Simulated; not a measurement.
The calculation used an electronic-structure code, DFT PBE, scalar-relativistic, plane waves, PAW. All cells share a 420 eV cutoff and Γ-centred k meshes spaced at most about 0.3 Å⁻¹ (about 0.25 or finer for metals, 2π included). No spin polarisation.

Formation energies are uncorrected and refer to the elements' standard structures at the same level.

Temperature and zero-point effects are left out. Only the structures computed here compete, so a lower one can exist. The reference form of S is held partly by dispersion forces, which this level lacks.

A search for Zr2PdS3 gave 5 distinct relaxed structures. Coordination counts S atoms around Pd and Zr (those within 1.25 times the shortest such distance or 1.15 times the sum of covalent radii, 1.27 where that leaves under three; the shortest distance is added where it exceeds 1.18 times the sum of covalent radii). Cells relaxed within their symmetry can be saddle points.

Question: Which structure of Zr2PdS3 came out lowest?

Answer: The one with space group P-4m2 (No. 115), reached from: Mn3CoAs2 type (P-4m2). It has a = 3.636 Å, c = 7.787 Å, 17.2 Å³/atom, no gap on the mesh. Zr is surrounded by 7 S at 2.67–2.83 Å and 2 Pd at 2.83 Å; Pd has 4 S at 2.57 Å and 4 Zr at 2.83 Å; S on a site of symmetry -4m2 is surrounded by 4 Pd at 2.57 Å and 4 Zr at 2.83 Å; S on a site of symmetry 2mm is surrounded by 5 Zr at 2.67–2.72 Å. Its energy over the elements is −1.28 eV/atom. A negative formation energy is needed for stability but isn't enough: competing phases decide. An observed structure of this formula, if there is one, may be missing.

```xyz
6
Lattice="3.6356 0.0000 0.0000 0.0000 3.6356 0.0000 0.0000 0.0000 7.7874" Properties=species:S:1:pos:R:3 pbc="T T T"
Zr    1.8178    0.0000    2.1664
Zr    0.0000    1.8178    5.6210
Pd    1.8178    1.8178    0.0000
S     0.0000    0.0000    0.0000
S     1.8178    0.0000    4.8822
S     0.0000    1.8178    2.9052
```

Question: How much higher is the P6/mmm structure with 20.9 Å³/atom and coordination Zr 6, Pd 12 from 3.7 Å (reached from: LaNi3Rh2 type (P6/mmm))?

Answer: 0.44 eV/atom. It has no gap on its mesh.

Question: How much higher is the P4/mmm structure with 16.9 Å³/atom and coordination Zr 8, Pd 8 from 2.9 Å (reached from: Li3Tl2Cd type (P4/mmm))?

Answer: 261 meV/atom. It has no gap on its mesh.

Some candidate types were left out of the draw beforehand, so a known form may be missing.
